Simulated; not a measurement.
# Calculated with an electronic-structure code: EuCl$_{2}$, relaxation

Launch command:

```bash
dft run input.yaml --threads 2 --pin off --max-ram 4096MiB --backend cpu --events-out ev --progress --plain --runs-dir out
```

Input:

```yaml
crystal:
  lattice:
    - [0.0, 3.43448853, 3.43448853]
    - [3.43448853, 0.0, 3.43448853]
    - [3.43448853, 3.43448853, 0.0]
  atoms:
    - { symbol: Eu, position: [0.0, 0.0, 0.0], spin: 7.0 }
    - { symbol: Cl, position: [0.25, 0.25, 0.25] }
    - { symbol: Cl, position: [0.75, 0.75, 0.75] }
kpoints:
  mp_grid: { grid: [6, 6, 6], shift: [0, 0, 0] }
magnetization:
  spin_polarized: true
scf:
  occupations: { method: fermi_dirac }
  lower_state_search: "off"
hamiltonian:
  pseudopotentials: { kind: paw }
  xc: r2scan
basis:
  ecutwfc: 500
  fft_grid_basis: typed
relax:
  max_steps: 60
  cell: { p_target: 0.0 }
output:
  forces: true
  stress: true
  eigenvalues: true
  bader: true
  populations: true
  elf: true
  write_potential: true
  volumetric_format: npy
  dos:
    e_range: [-12, 8]
    de: 0.05
    projected: { site_lists: { Cl: [Cl], Eu: [Eu] } }
  write_density: true
checkpoint:
  read: saved_state
```

Origin of the cell: a known structure type with other elements, at an estimated volume, so it need not be a known compound.

The smearing width isn't typed, so it takes its default of 0.1 eV.

The saved state is a converged single point of the same cell, with its larger moments on Eu1 up.

Steps («new basis» is an SCF on plane waves selected anew at the same cell):

| step | ΔF (meV/atom) | max force component (eV/Å) | P (GPa) | volume (Å³) | SCF iterations | step was |
| --- | --- | --- | --- | --- | --- | --- |
| 1 | 0.0 | 0.000 | 1.40 | 81.02 | 7 | accepted |
| 2 | -3.5 | 0.000 | -0.13 | 84.03 | 8 | accepted |
| 3 | -3.6 | 0.000 | -0.01 | 83.76 | 6 | accepted |
| 4 | -3.9 | 0.000 | 0.00 | 83.76 | 7 | new basis |

The starting structure.

Space group Fm-3m (No. 225); the run's cell has a = 4.857 Å, b = 4.857 Å, c = 4.857 Å, α = 60.00°, β = 60.00°, γ = 60.00°. Shortest distances: Cl–Eu 2.97 Å, Cl–Cl 3.43 Å.

After:

Space group Fm-3m (No. 225); the run's cell has a = 4.911 Å, b = 4.911 Å, c = 4.911 Å, α = 60.00°, β = 60.00°, γ = 60.00°. Shortest distances: Cl–Eu 3.01 Å, Cl–Cl 3.47 Å.

```yaml
crystal:
  lattice:
    - [0.00000, 3.47272, 3.47272]
    - [3.47272, 0.00000, 3.47272]
    - [3.47272, 3.47272, 0.00000]
  atoms:
    - { symbol: Eu, position: [0.00000, 0.00000, 0.00000] }
    - { symbol: Cl, position: [0.25000, 0.25000, 0.25000] }
    - { symbol: Cl, position: [0.75000, 0.75000, 0.75000] }
```

```
Free energy lowered by                                                                 : 3.9 meV/atom
Volume change                                                                          : 3.38 %
Final pressure                                                                         : 0.00 GPa
Relaxation steps listed                                                                : 4
Formation energy (elements under the same functional, gases as molecules, uncorrected) : -2.765 eV/atom
Site moments at the end (small spheres, which read low)                                : Eu1 +6.9 μB
Total moment                                                                           : 7.00 μB
```

Caveats: f shells without a U or exact exchange are poorly placed; no spin-orbit coupling, though heavy elements are present; the relaxation held the start's symmetry, so the end may be a saddle point.

The run took 33 s on 2 threads of Arm Neoverse V1 (shared host), peak memory 0.61 GiB, from a saved density.
